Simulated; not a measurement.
The calculation used DFT PBE, scalar-relativistic, plane waves, PAW. Settings: cutoff 420 eV, Γ-centred meshes spaced at most about 0.3 Å⁻¹, and about 0.25 Å⁻¹ or finer for metals (2π included), Gaussian smearing. Collinear spin in cells that started with moments and kept them past the coarse steps, no spin elsewhere.

These are static total energies at zero pressure.

Compare these two cells of Mg₃NiSe₄, each relaxed at this level.

A. (site moments under 0.1 μB)

Space group P4/mmm (No. 123). a = 3.828 Å, b = 3.828 Å, c = 10.668 Å, α = 90.00°, β = 90.00°, γ = 90.00°
```json
{"atom": "Mg", "site": "1a", "symmetry": "4/mmm", "x": "0.0000", "y": "0.0000", "z": "0.0000"}
{"atom": "Mg", "site": "2h", "symmetry": "4mm", "x": "0.5000", "y": "0.5000", "z": "0.2573"}
{"atom": "Ni", "site": "1b", "symmetry": "4/mmm", "x": "0.0000", "y": "0.0000", "z": "0.5000"}
{"atom": "Se", "site": "2g", "symmetry": "4mm", "x": "0.0000", "y": "0.0000", "z": "0.2672"}
{"atom": "Se", "site": "1d", "symmetry": "4/mmm", "x": "0.5000", "y": "0.5000", "z": "0.5000"}
{"atom": "Se", "site": "1c", "symmetry": "4/mmm", "x": "0.5000", "y": "0.5000", "z": "0.0000"}
```

B. (site moments Ni 1.2; Se 0.1 (×2) μB)

Space group Cmmm (No. 65). a = 7.653 Å, b = 10.825 Å, c = 3.825 Å, α = 90.00°, β = 90.00°, γ = 90.00°
```tsv
atom	site	symmetry	x	y	z
Mg	4e	..2/m	0.2500	0.2500	0.0000
Mg	2c	mmm	0.5000	0.0000	0.5000
Ni	2d	mmm	0.0000	0.0000	0.5000
Se	4g	2mm	0.7678	0.0000	0.0000
Se	4j	m2m	0.5000	0.7449	0.5000
```

**Question.** Which arrangement of the elements on these sites is preferred, and by what margin?

**Answer.** A is lower, by 13 meV/atom. The two share one framework of sites and differ in which element sits where. A has Mg and Ni ordered on rock salt sites, space group P4/mmm (No. 123), 19.5 Å³/atom and no gap on its mesh; B has Mg and Ni ordered on rock salt sites, space group Cmmm (No. 65), 19.8 Å³/atom and no gap. Counting Se atoms around Mg and Ni (those within 1.25 times the shortest such distance or 1.15 times the sum of covalent radii; a plus sign parts nearer from farther groups), A has Mg 6, Ni 2+4 and B has Mg 6, Ni 6. Their magnetic states differ too. In A, Mg on a site of symmetry 4/mmm is surrounded by 6 Se at 2.71–2.85 Å; Ni has 2 Se at 2.48 Å and 4 Se at 2.71 Å; around Se on a site of symmetry 4mm lie 1 Ni at 2.48 Å and 5 Mg at 2.71–2.85 Å; 3 more sites not described. In B, Mg on a site of symmetry 2/m is surrounded by 6 Se at 2.71 Å; around Ni lie 6 Se at 2.61–2.65 Å; Se on a site of symmetry 2mm is surrounded by 2 Ni at 2.61 Å and 4 Mg at 2.71–2.80 Å; 2 more sites not described. Both come from invented guesses. A third cell relaxed alike, in P-3m1, lies 17 meV/atom below the lower of the two.

The k mesh leaves some 4 meV/atom of noise in the energy of each metallic cell. No Hubbard U is applied to the 3d shell of Ni. Another magnetic order may lie lower. Cells relaxed within their symmetry can be saddle points.

Time and hardware: 3 of the runs behind this (PBE cell relaxation; inputs of 8 atoms) took 6 to 13 min of wall time each, on one thread of Intel Xeon at 2.7 GHz. Launch command: `dft run input.yaml --threads 1 --pin off --max-ram 2560MiB --backend cpu --events-out ev --progress --plain --runs-dir out`. The hosts were shared, so the times are rough. The program was a development build.
